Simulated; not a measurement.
# LaCoO3 (perovskite): one cell, many starting occupations (series 2), part 3 of 3

Task: map the metastable states of LaCoO3 (perovskite) by varying the start. Cell and atoms stay fixed. The cell was built by placing the elements on the sites of a structure type; the runs don't test whether it is the stable form.

DFT PBEsol+U (U_eff = 7 eV on Co d, around-mean-field double counting), plane waves, PAW, no spin–orbit coupling unless a run says so. The steps go on from the part before.

**5. Random orbitals: fully mixed, one electron more**

Input file input.yaml:

```yaml
crystal:
  lattice:
    - [3.82000073, 0.0, 0.0]
    - [0.0, 3.82000073, 0.0]
    - [0.0, 0.0, 3.82000073]
  atoms:
    - { symbol: La, position: [0.0, 0.0, 0.0] }
    - { symbol: Co, position: [0.5, 0.5, 0.5], spin: 3.0 }
    - { symbol: O, position: [0.0, 0.5, 0.5] }
    - { symbol: O, position: [0.5, 0.5, 0.0] }
    - { symbol: O, position: [0.5, 0.0, 0.5] }
basis:
  ecutwfc: 420
  ecutrho_ratio: 4
kpoints:
  mp_grid: { grid: [5, 5, 5] }
hamiltonian:
  xc: pbesol
  hubbard:
    sites:
      - { site: 1, l: d, u_eff: 7.0, starting_ns: [{ spin: up, occupation_matrix: s1up }, { spin: down, occupation_matrix: s1down }] }
    double_counting: amf
    occupation_matrices:
      s1up:
        matrix:
          - [0.97, 0.0, 0.0, 0.0, 0.0]
          - [0.0, 0.97, 0.0, 0.0, 0.0]
          - [0.0, 0.0, 0.97, 0.0, 0.0]
          - [0.0, 0.0, 0.0, 0.97, 0.0]
          - [0.0, 0.0, 0.0, 0.0, 0.97]
      s1down:
        matrix:
          - [0.36612, -0.0391, 0.25157, 0.36857, -0.09141]
          - [-0.0391, 0.61515, -0.37475, 0.21852, -0.14653]
          - [0.25157, -0.37475, 0.40588, 0.11536, 0.02553]
          - [0.36857, 0.21852, 0.11536, 0.52705, -0.16641]
          - [-0.09141, -0.14653, 0.02553, -0.16641, 0.08579]
    ns_hold: { iters: 5 }
scf:
  occupations: { method: gaussian, width: 0.05 }
  lower_state_search: "off"
  max_iter: 150
output:
  forces: true
  stress: true
  eigenvalues: true
  populations: true
  hubbard: { sites: [{ site: 1, l: d }] }
magnetization:
  spin_polarized: true
```

The typed matrices put 0.97 on the chosen orbitals and 0.02 on the others, and are held for 5 cycles.

Command:

```bash
$ dft run input.yaml --threads 4 --pin off --max-ram 6144MiB --backend cpu --events-out ev --progress --plain --runs-dir out
```

Standard output:

```text
Warning: crystal.symmetry: narrowed to the stabiliser of the occupation matrices — unitary ops 48 → 2; lowered by the specified shell (site 1, l: d); largest admitted image defect 4.4e-16, smallest excluded 4.4e-1 — at a splitting's scale: the group the occupation matrices' own texture admits
Warning: RAYON_NUM_THREADS=4 ignored (pool sized by the plan → 4); use --threads N
La: projections on atomic orbitals take those of the free atom [Kr 4d10] 4f0 5s2 5p6 5d1 6s2, of charge +0.00 (hamiltonian.pseudopotentials.projection_atoms); the dataset's partial waves leave at most 1.9e-5 of an orbital's norm unspanned inside its sphere
Co: projections on atomic orbitals take those of the free atom [Ne] 3s2 3p6 3d7 4s2, of charge +0.00 (hamiltonian.pseudopotentials.projection_atoms); the dataset's partial waves leave at most 1.4e-6 of an orbital's norm unspanned inside its sphere
O: projections on atomic orbitals take those of the free atom [He] 2s2 2p4, of charge +0.00 (hamiltonian.pseudopotentials.projection_atoms); the dataset's partial waves leave at most 1.9e-8 of an orbital's norm unspanned inside its sphere
Engine: dft, aarch64-unknown-linux-gnu
Pseudopotentials: kind: paw
Pseudopotential: La, paw, valence charge 11, recommended cutoff 420 eV (normal), La.paw
Pseudopotential: Co, paw, valence charge 17, recommended cutoff 420 eV (normal), Co.paw
Pseudopotential: O, paw, valence charge 6, recommended cutoff 420 eV (normal), O.paw
Functional definition: PBEsol
  exchange = pbesol_x
  correlation = pbesol_c
Crystal: 5 atoms, lattice volume = 55.743 Å³
Basis set: ecut = 420 eV, 1045 PW (Γ), exchange–correlation on 54×54×54 points (8 copies of the dense FFT grid, shifted against one another)
Bands: 30, of which v1, the nominal top of the filled ones, is band 23 counted from 1 (22 counted from 0)
Symmetry: 2 space group operations
k-points: 63 of 125
Non-local potential: La, projectors of the file, l = 0: 3, l = 1: 2, l = 2: 2, l = 3: 3
Non-local potential: Co, projectors of the file, l = 0: 3, l = 1: 2, l = 2: 3, l = 3: 1
Non-local potential: O, projectors of the file, l = 0: 2, l = 1: 2, l = 2: 1
PAW form: soft (Blöchl's): semilocal exchange-correlation on the pseudo side does not see the compensation charge
PAW frozen core: La, regenerated for the run's functional, and the local potential with it (the file was generated under x = pbe(κ = 0.804, μ = 0.2195149727645171), c = pbe(β = 0.06672455060314922))
PAW frozen core: Co, regenerated for the run's functional, and the local potential with it (the file was generated under x = pbe(κ = 0.804, μ = 0.2195149727645171), c = pbe(β = 0.06672455060314922))
PAW frozen core: O, regenerated for the run's functional, and the local potential with it (the file was generated under x = pbe(κ = 0.804, μ = 0.2195149727645171), c = pbe(β = 0.06672455060314922))
PAW one-centre angular grid: La, 590 points (default); XC on 64 Gauss nodes
PAW one-centre angular grid: Co, 590 points (default); XC on 64 Gauss nodes
PAW one-centre angular grid: O, 110 points (default); XC on 64 Gauss nodes
Initial density: superposition of atomic densities (chi_scale 0.1, normalization cell, long waves kept (reshape's long-wave potential 0.00 eV rms))
Starting moments: Σ|m| = 3 μB on 1 of 5 sites
Initial wavefunctions: pseudopotential atomic-orbital guess
Functional: x = pbesol(κ = 0.804, μ = 0.12345679012345678), c = pbesol(β = 0.046)
SCF iter   1: F=—  HF=-12941.378333 eV  |F-HF|=—  |Δ(HF+E_count)|=         —  Δρ=7.86e-2 (↑3.50e-2 ↓7.86e-2)  dr2=2.90e0  dr2_m=7.29e-1  M=2.390 μB ∫|m|=2.488 μB  β_m=0.30  ethr=3.10e-3  ⟨swp⟩=3.7  Hψ=13850  notcnv=0
preconditioner: auto → Kerker (q_TF=auto, 2.642 Å⁻¹)  [metal: Δε(μ)=0.012 eV  Ē_g=9.934 eV  σ=0.050 eV  W_gap=0.13  n_scr=18 (ndim 8)  ℏωp=29.8 eV  f_vac=0.000  D(μ)=1.11/eV (n_scr^D=6)]
spin=Collinear: Kerker preconditioning applied to the charge; magnetization (m = ρ↑ − ρ↓) channel mixes plain (no charge-response kernel on spin).
SCF iter   2: F=—  HF=-12941.215770 eV  |F-HF|=—  |Δ(HF+E_count)|=   1.63e-1  Δρ=4.69e-2 (↑2.99e-2 ↓4.69e-2)  dr2=5.80e-1  dr2_m=4.60e-1  M=2.301 μB ∫|m|=2.479 μB  β_m=0.30  ethr=3.10e-3  ⟨swp⟩=2.2  Hψ=7182  notcnv=0  defer=244
SCF iter   3: F=—  HF=-12941.357560 eV  |F-HF|=—  |Δ(HF+E_count)|=   1.42e-1  Δρ=3.20e-2 (↑2.39e-2 ↓3.20e-2)  dr2=2.66e-1  dr2_m=2.72e-1  M=2.256 μB ∫|m|=2.464 μB  β_m=0.30  ethr=1.26e-3  ⟨swp⟩=2.5  Hψ=4976  notcnv=0  defer=247
SCF iter   4: F=—  HF=-12941.447215 eV  |F-HF|=—  |Δ(HF+E_count)|=   8.97e-2  Δρ=1.78e-2 (↑1.78e-2 ↓1.67e-2)  dr2=2.67e-2  dr2_m=1.45e-1  M=2.244 μB ∫|m|=2.458 μB  β_m=0.30  ethr=5.78e-4  ⟨swp⟩=3.7  Hψ=8615  notcnv=0  defer=305
SCF iter   5: F=—  HF=-12941.488339 eV  |F-HF|=—  |Δ(HF+E_count)|=   4.11e-2  Δρ=1.50e-2 (↑1.50e-2 ↓1.24e-2)  dr2=7.42e-3  dr2_m=9.22e-2  M=2.210 μB ∫|m|=2.449 μB  β_m=0.30  ethr=5.81e-5  ⟨swp⟩=2.6  Hψ=7013  notcnv=0  defer=315
SCF iter   6: F=—  HF=-12941.513170 eV  |F-HF|=—  |Δ(HF+E_count)|=   2.48e-2  Δρ=1.11e-2 (↑1.11e-2 ↓1.10e-2)  dr2=1.94e-3  dr2_m=6.15e-2  M=2.174 μB ∫|m|=2.442 μB  β_m=0.30  ethr=1.61e-5  ⟨swp⟩=2.2  Hψ=6918  notcnv=0  defer=314
Mixer restart at iter 6: flushing history
SCF iter   7: F=—  HF=-12941.730870 eV  |F-HF|=—  |Δ(HF+E_count)|=         —  Δρ=1.37e-2 (↑1.37e-2 ↓1.27e-2)  dr2=4.19e-3  dr2_m=8.48e-2  M=2.081 μB ∫|m|=2.378 μB  β_m=0.30  ethr=4.22e-6  ⟨swp⟩=2.5  Hψ=7809  notcnv=0  defer=318
SCF iter   8: F=—  HF=-12941.907778 eV  |F-HF|=—  |Δ(HF+E_count)|=   1.77e-1  Δρ=1.61e-2 (↑1.61e-2 ↓1.45e-2)  dr2=1.35e-2  dr2_m=1.05e-1  M=2.000 μB ∫|m|=2.318 μB  β_m=0.30  ethr=4.22e-6  ⟨swp⟩=2.4  Hψ=7036  notcnv=0  defer=321
SCF iter   9: F=—  HF=-12942.071042 eV  |F-HF|=—  |Δ(HF+E_count)|=   1.63e-1  Δρ=1.76e-2 (↑1.76e-2 ↓1.43e-2)  dr2=5.10e-2  dr2_m=7.87e-2  M=2.000 μB ∫|m|=2.279 μB  β_m=0.30  ethr=4.22e-6  ⟨swp⟩=2.3  Hψ=7010  notcnv=0  defer=317
[... 4 lines left out ...]
spin-set hold released at iteration 12 (site moments contracting): the magnetisation degrees of freedom join the quasi-Newton model from the next iteration; the mixer history was flushed
[... 38 lines left out ...]
SCF iter  51: F=—  HF=-12942.918939 eV  |F-HF|=—  |Δ(HF+E_count)|=   2.59e-3  Δρ=9.45e-4 (↑4.89e-4 ↓9.45e-4)  dr2=8.04e-5  dr2_m=2.02e-4  M=2.000 μB ∫|m|=2.099 μB  β_m=1.00  ethr=1.54e-7  ⟨swp⟩=2.6  Hψ=6752  notcnv=0  defer=289
SCF iter  52: F=—  HF=-12942.922748 eV  |F-HF|=—  |Δ(HF+E_count)|=   3.81e-3  Δρ=9.16e-4 (↑5.23e-4 ↓9.16e-4)  dr2=2.08e-4  dr2_m=1.56e-4  M=2.000 μB ∫|m|=2.093 μB  ethr=1.54e-7  ⟨swp⟩=8.3  Hψ=21867  notcnv=0
Mixer restart at iter 52: flushing history
iteration 52: the SCF's residuals had fallen too slowly under its mixing. It goes on by minimising its free energy, and can end on another state than longer mixing would; under `scf.algorithm: density_mixing` no SCF does so, but by `scf.convergence.dm_fallback`
SCF iter  53: F=—  HF=-12942.947442 eV  |F-HF|=—  |Δ(HF+E_count)|=   2.47e-2  Δρ=2.11e-3 (↑1.52e-3 ↓2.11e-3)  dr2=4.40e-3  dr2_m=2.37e-4  M=2.000 μB ∫|m|=2.076 μB  ethr=1.54e-7  ⟨swp⟩=7.7  Hψ=37707  notcnv=0
SCF iter  54: F=—  HF=-12942.970304 eV  |F-HF|=—  |Δ(HF+E_count)|=   2.29e-2  Δρ=1.20e-3 (↑1.20e-3 ↓5.79e-4)  dr2=7.59e-4  dr2_m=1.24e-4  M=2.000 μB ∫|m|=2.063 μB  ethr=1.54e-7  ⟨swp⟩=5.7  Hψ=25323  notcnv=0
SCF iter  55: F=—  HF=-12942.973117 eV  |F-HF|=—  |Δ(HF+E_count)|=   2.81e-3  Δρ=2.03e-4 (↑2.03e-4 ↓1.62e-4)  dr2=1.88e-5  dr2_m=4.00e-6  M=2.000 μB ∫|m|=2.059 μB  ethr=1.54e-7  ⟨swp⟩=5.0  Hψ=23020  notcnv=0
SCF iter  56: F=—  HF=-12942.973210 eV  |F-HF|=—  |Δ(HF+E_count)|=   9.31e-5  Δρ=5.02e-5 (↑5.02e-5 ↓3.38e-5)  dr2=1.48e-6  dr2_m=1.12e-7  M=2.000 μB ∫|m|=2.058 μB  ethr=4.10e-8  ⟨swp⟩=3.8  Hψ=16197  notcnv=0
SCF iter  57: F=—  HF=-12942.973211 eV  |F-HF|=—  |Δ(HF+E_count)|=   1.31e-6  Δρ=8.22e-6 (↑8.22e-6 ↓7.56e-6)  dr2=5.63e-8  dr2_m=7.56e-9  M=2.000 μB ∫|m|=2.059 μB  ethr=2.17e-10  ⟨swp⟩=5.2  Hψ=18972  notcnv=0
SCF iter  58: F=-12942.973212 eV  HF=-12942.973212 eV  |F-HF|=7.75e-9  |Δ(HF+E_count)|=   2.40e-7  Δρ=3.32e-6 (↑3.32e-6 ↓2.67e-6)  dr2=8.32e-9  dr2_m=6.57e-10  M=2.000 μB ∫|m|=2.059 μB  ethr=1.22e-10  ⟨swp⟩=4.2  Hψ=15737  notcnv=0
SCF iter  59: F=-12942.973212 eV  HF=-12942.973212 eV  |F-HF|=7.75e-9  |Δ(HF+E_count)|=  1.82e-12  Δρ=3.32e-6 (↑3.32e-6 ↓2.67e-6)  dr2=8.32e-9  dr2_m=6.58e-10  M=2.000 μB ∫|m|=2.059 μB  ethr=1.81e-11  ⟨swp⟩=2.8  Hψ=16062  notcnv=0
SCF 1 converged in 59 iterations: F = -12942.973212 eV  dr2 = 8.32e-9
SCF converged after 59 iterations
Stability not told: the SCF's own minimisation came to no verdict on its close; the lowest value that the minimisation read is 1.2e-2 (residual 4.8e-3): no lower mode is shown, and none is ruled out
Magnetization: 2.0000 μB (24.0000 up, 22.0000 down)
Absolute magnetization: 2.0595 μB (∫|ρ↑−ρ↓|, with the PAW one-centre terms)
Spin contamination: 0.0196 ħ² per cell (⟨S²⟩ above its minimum at these occupations)
Per-site moments (μB) at R_I (Å): [(0.0037306716520179033, 1.1142237233822319), (1.697970561439399, 0.7878751505625), (0.07734145643666779, 0.7878751505625), (0.07170623547353176, 0.7878751505625), (-0.023870665779573464, 0.7878751505625)]
Free energy (F): -12942.973212 eV
Harris-Foulkes:  -12942.973212 eV  (|F-HF|=7.75e-9)
Internal energy: -12942.972931 eV  (E = F + TS)
E sigma→0 (E₀):  -12942.973071 eV
Entropy (-TS):   -0.000281 eV (-0.056 meV/atom)
Fermi energy:    14.429268 eV
--- Per-component energies (eV) ---
  E_band       = -271.878112
  E_kinetic    = 1163.081752
  E_local      = -4962.321572  (includes V_loc(G=0)·N_el)
  E_nonlocal   = 695.437397
  E_hartree    = 2058.275711
  E_xc         = -514.985642
  E_vxc        = -632.770413  (∫ρ·V_xc dr)
  E_hubbard    = -3.307987  (on-site DFT+U / exact-exchange correction)
  E_vhub       = -6.615969  (the Hubbard potential's part of the band-sum identity)
  E_paw        = -7261.669082  (= ΣΔE_a)
  E_vpaw       = -645.254463  (= ΣTr[D̂ρ^β])
  E_aug_tail   = 0.007293  (compensation charges beyond the density's cutoff)
  E_ewald      = -4117.954594
  E_core_change = 0.463792  (= ΣΔE_core)
  E_smearing   = -0.000281  (= −TS)
  E_closure    = 0.000000  (closes the sum)
  Σ components = -12942.973212   (vs F -12942.973212, Δ=0.00e0)
DFT+U double counting: amf (around mean field; hamiltonian.hubbard.double_counting)
--- Specified on-site occupations, and those of the state reported ---
  electrons in the specified blocks: 6.8500 specified, 7.0282 found
  site 1 (l=d) ↓: largest change of an orbital's occupation 0.9459; electrons 2.0000 specified, 2.6208 found; spectral distance 0.3595
  site 1 (l=d) ↑: largest change of an orbital's occupation 0.4711; electrons 4.8500 specified, 4.4075 found; spectral distance 0.4754
--- Forces (eV/Å), atoms counted from 1 ---
  atom   1  La     0.00000000     0.00000000     0.00000000
  atom   2  Co     0.00000000     0.00000000     0.00000000
  atom   3  O      0.00000000     0.00000000     0.00000000
  atom   4  O      0.00000000     0.00000000     0.00000000
  atom   5  O      0.00000000     0.00000000     0.00000000
  max |Σ_I F_I| component: 0.00e0 eV/Å
--- Stress (GPa, compression-positive) ---
        2.388492       0.000007      -0.000000
        0.000036      -1.938570      -0.000768
       -0.000001      -0.000693       0.632347
  P = ⅓ Tr σ = 0.3608 GPa (3.608 kbar)
--- Band table (eV; the first three rows and the last of 126) ---
  k-point 0 ↑: bands = ["-83.9253", "-47.7394", "-47.6811", "-46.3862", "-17.7690", "-5.2638", "-3.8102", "-3.4813", "-1.3277", "-1.3010", "-1.2978", "8.3084", "8.7117", "8.7381", "8.8839", "9.5711", "9.6276", "10.2728", "11.0890", "11.1055", "11.1190", "12.3592", "12.3686", "12.4370", "13.6482", "16.0333", "16.0971", "17.1501", "17.3702", "17.3775"]
  k-point 1 ↑: bands = ["-83.9254", "-47.7397", "-47.6811", "-46.3862", "-17.7398", "-5.3629", "-3.9784", "-3.5148", "-1.2785", "-1.2524", "-0.8850", "7.7935", "8.0607", "8.7053", "8.7567", "9.2217", "9.6376", "10.4766", "10.6836", "11.1846", "11.3632", "12.0591", "12.2354", "12.3720", "14.0015", "16.5358", "16.6781", "17.1375", "17.3179", "17.3279"]
  k-point 2 ↑: bands = ["-83.9255", "-47.7402", "-47.6811", "-46.3861", "-17.6916", "-5.6261", "-4.0403", "-3.5018", "-1.1962", "-1.1710", "-0.3951", "6.8583", "7.7949", "8.4743", "8.5503", "8.7712", "9.6537", "9.9870", "10.2327", "11.4938", "11.6103", "11.9753", "12.0244", "12.3639", "14.4292", "16.8580", "17.1178", "17.1353", "17.2597", "17.2694"]
  k-point 62 ↓: bands = ["-81.6980", "-45.2626", "-45.0917", "-44.9480", "-17.6398", "-5.1707", "-4.1347", "-3.6481", "-1.3953", "-0.9255", "-0.6537", "7.1188", "7.4121", "7.8658", "8.8847", "9.0654", "9.4346", "10.9827", "11.3147", "11.4552", "11.7418", "12.0732", "15.8131", "15.9385", "16.7740", "17.0703", "17.1067", "17.1694", "17.2284", "17.2355"]
Occupation matrices written to <dir>
--- Löwdin populations: 5 sites ---
  site symbol       q [e]    m [muB]
     0     La     10.1627     0.0127
     1     Co     15.5276     1.7778
     2      O      6.7276     0.1152
     3      O      6.7200     0.1058
     4      O      6.6899    -0.0243
  spilling = 0.003742 (of n_electrons = 46.000000)
--- Occupation matrices: 1 shell (run DFT+U table (all-electron-ortho-atomic); ε = 1.00e-2) ---
  Co1 d_3D: site group Oh (m-3m)
  Co1 d_3D up     Tr n = 4.4075  λ = 0.499 0.923 0.995 0.995 0.996  [x2-y2 0.69 (Eg 1.00) Eg(1.00) | z2 0.69 (Eg 1.00) Eg(1.00) | 3× xz 0.33 (T2g 1.00) T2g(1.00)]
  Co1 d_3D dn     Tr n = 2.6208  λ = 0.097 0.262 0.272 0.995 0.995  [xz 1.00 (T2g 1.00) T2g(1.00) | x2-y2 0.99 (Eg 1.00) Eg(1.00) | z2 0.99 (Eg 1.00) Eg(1.00) | 2× yz 0.50 (T2g 1.00) T2g(1.00)]
  specified occupation → Co1 d_3D up: matrix, ‖Δ‖_F = 0.4754, Tr Δ = +0.4425, displaced = 0.2970, d_λ = 0.4754; orbital distance = 0.0000
  specified occupation → Co1 d_3D dn: matrix, ‖Δ‖_F = 1.5629, Tr Δ = -0.6208, displaced = 1.6416, d_λ = 0.3595; orbital distance = 1.7460
  Tr n, λ and their labels are of the run-group-symmetrised matrices; stabiliser: 4 of 96 elements of G0×{1,Θ} (closed), max defect 6.5e-5 at τ = 2.1e-3
```

It took 56 s on 4 threads of Arm Neoverse V1, shared host; peak memory 0.91 GiB.

Result: no gap, pressure 0.4 GPa, moments in spheres Co 1.70; O 0.08, 0.07 μB, largest force component 0.00 eV/Å, 2 symmetry operations imposed. The program reports that the typed filling wasn't kept.

The shells' filling, with natural orbitals sorted by occupation:

| shell | channel | electrons | over 0.8 | 0.2 to 0.8 | under 0.2 |
| --- | --- | --- | --- | --- | --- |
| Co 3d (atom 2) | up | 4.41 | 4 | 1 | 0 |
| Co 3d (atom 2) | down | 2.62 | 2 | 2 | 1 |

**6. Random orbitals: drawn by pairs, second filling**

Input file input.yaml:

```yaml
crystal:
  lattice:
    - [3.82000073, 0.0, 0.0]
    - [0.0, 3.82000073, 0.0]
    - [0.0, 0.0, 3.82000073]
  atoms:
    - { symbol: La, position: [0.0, 0.0, 0.0] }
    - { symbol: Co, position: [0.5, 0.5, 0.5], spin: 2.0 }
    - { symbol: O, position: [0.0, 0.5, 0.5] }
    - { symbol: O, position: [0.5, 0.5, 0.0] }
    - { symbol: O, position: [0.5, 0.0, 0.5] }
basis:
  ecutwfc: 420
  ecutrho_ratio: 4
kpoints:
  mp_grid: { grid: [5, 5, 5] }
hamiltonian:
  xc: pbesol
  hubbard:
    sites:
      - { site: 1, l: d, u_eff: 7.0, starting_ns: [{ spin: up, occupation_matrix: s1up }, { spin: down, occupation_matrix: s1down }] }
    double_counting: amf
    occupation_matrices:
      s1up:
        matrix:
          - [0.495, 0.0, 0.0, 0.475, 0.0]
          - [0.0, 0.97, 0.0, 0.0, 0.0]
          - [0.0, 0.0, 0.97, 0.0, 0.0]
          - [0.475, 0.0, 0.0, 0.495, 0.0]
          - [0.0, 0.0, 0.0, 0.0, 0.97]
      s1down:
        matrix:
          - [0.97, 0.0, 0.0, 0.0, 0.0]
          - [0.0, 0.97, 0.0, 0.0, 0.0]
          - [0.0, 0.0, 0.02, 0.0, 0.0]
          - [0.0, 0.0, 0.0, 0.02, 0.0]
          - [0.0, 0.0, 0.0, 0.0, 0.02]
    ns_hold: until_converged
scf:
  occupations: { method: gaussian, width: 0.05 }
  lower_state_search: "off"
  max_iter: 150
output:
  forces: true
  stress: true
  eigenvalues: true
  populations: true
  hubbard: { sites: [{ site: 1, l: d }] }
magnetization:
  spin_polarized: true
```

The typed matrices put 0.97 on the chosen orbitals and 0.02 on the others, and are held until the SCF converges, then released.

Command:

```bash
$ dft run input.yaml --threads 4 --pin off --max-ram 6144MiB --backend cpu --events-out ev --progress --plain --runs-dir out
```

Standard output, cut to the lines that bear on the results:

```text
Warning: crystal.symmetry: narrowed to the stabiliser of the occupation matrices — unitary ops 48 → 8; lowered by the specified shell (site 1, l: d); largest admitted image defect 4.4e-16, smallest excluded 7.1e-1 — at a splitting's scale: the group the occupation matrices' own texture admits
Warning: RAYON_NUM_THREADS=4 ignored (pool sized by the plan → 4); use --threads N
La: projections on atomic orbitals take those of the free atom [Kr 4d10] 4f0 5s2 5p6 5d1 6s2, of charge +0.00 (hamiltonian.pseudopotentials.projection_atoms); the dataset's partial waves leave at most 1.9e-5 of an orbital's norm unspanned inside its sphere
[...]
WARN: hamiltonian.hubbard: on 2 of 2 specified blocks the occupation matrix of this SCF's result fails the test of the specified filling. At site 1 ↑ (sites count from 0 in the list of atoms of the cell that this SCF solves) the least filled combination of the orbitals specified full has [...]
  Co1 d_3D: site group Oh (m-3m)
  Co1 d_3D up     Tr n = 3.4166  λ = 0.209 0.221 0.995 0.995 0.997  [x2-y2 0.75 (Eg 1.00) Eg(1.00) | z2 0.75 (Eg 1.00) Eg(1.00) | 2× xz 0.50 (T2g 1.00) T2g(1.00) | yz 1.00 (T2g 1.00) T2g(1.00)]
  Co1 d_3D dn     Tr n = 3.6103  λ = 0.073 0.636 0.912 0.995 0.995  [yz 1.00 (T2g 1.00) T2g(1.00) | x2-y2 0.75 (Eg 1.00) Eg(1.00) | z2 0.75 (Eg 1.00) Eg(1.00) | 2× xz 0.50 (T2g 1.00) T2g(1.00)]
  specified occupation → Co1 d_3D up: matrix, ‖Δ‖_F = 0.7747, Tr Δ = +0.4834, displaced = 0.5080, d_λ = 0.7737; orbital distance = 0.3663
  specified occupation → Co1 d_3D dn: matrix, ‖Δ‖_F = 1.2113, Tr Δ = -1.6103, displaced = 0.9494, d_λ = 1.0858; orbital distance = 1.4142
  Tr n, λ and their labels are of the run-group-symmetrised matrices; stabiliser: 16 of 96 elements of G0×{1,Θ} (closed), max defect 2.0e-5 at τ = 4.1e-4
```

Wall time 11 s (4 threads of Arm Neoverse V1, shared host); peak memory 0.48 GiB.

It ends with no gap, pressure 1.9 GPa, moments in spheres Co -0.23; O 0.10 μB, largest force component 0.00 eV/Å, 8 symmetry operations imposed. The program reports that the typed filling wasn't kept.

How the shells are filled (orbitals counted by the eigenvalues of the occupation matrices):

| shell | channel | electrons | over 0.8 | 0.2 to 0.8 | under 0.2 |
| --- | --- | --- | --- | --- | --- |
| Co 3d (atom 2) | up | 3.42 | 3 | 2 | 0 |
| Co 3d (atom 2) | down | 3.61 | 3 | 1 | 1 |

**7. All runs side by side**

This closing draws on all 3 parts.

Energies count from the lowest free state and have the smearing extrapolated to zero.

| start | energy (meV/atom) | gap (eV) | pressure (GPa) | largest moment (μB) | SCF cycles | time |
| --- | --- | --- | --- | --- | --- | --- |
| from atoms, default search (earlier series) | 0.0 | 1.97 | -5.1 | 0.00 | 62 | 60 s |
| random orbitals: single harmonics, first filling | 3.2 | 1.90 | -6.5 | 0.00 | 45 | 6.6 s |
| random orbitals: single harmonics, second filling | 98.3 | metal | 1.9 | 0.23 | 23 | 5.4 s |
| random orbitals: drawn by pairs, second filling | 98.3 | metal | 1.9 | 0.23 | 44 | 11 s |
| random orbitals: fully mixed, one electron more | 228.2 | metal | 0.4 | 1.70 | 59 | 56 s |
| random orbitals: fully mixed, first filling | 241.0 | metal | 0.4 | 1.81 | 84 | 31 s |

The 6 free runs end at 5 energies more than 1 meV/atom apart (states closer than that can still differ), spread over 241 meV/atom; the lowest came from «from atoms, default search (earlier series)». Their gaps on the mesh range from zero to 1.97 eV, so the gap depends on the state reached. The run with the program's default settings reaches the lowest one found. Around-mean-field double counting penalises high spin, so low-spin or metallic winners can come from that choice. The lowest state found need not be the ground state, and the geometry wasn't relaxed for any of them. Spin–orbit coupling is left out.
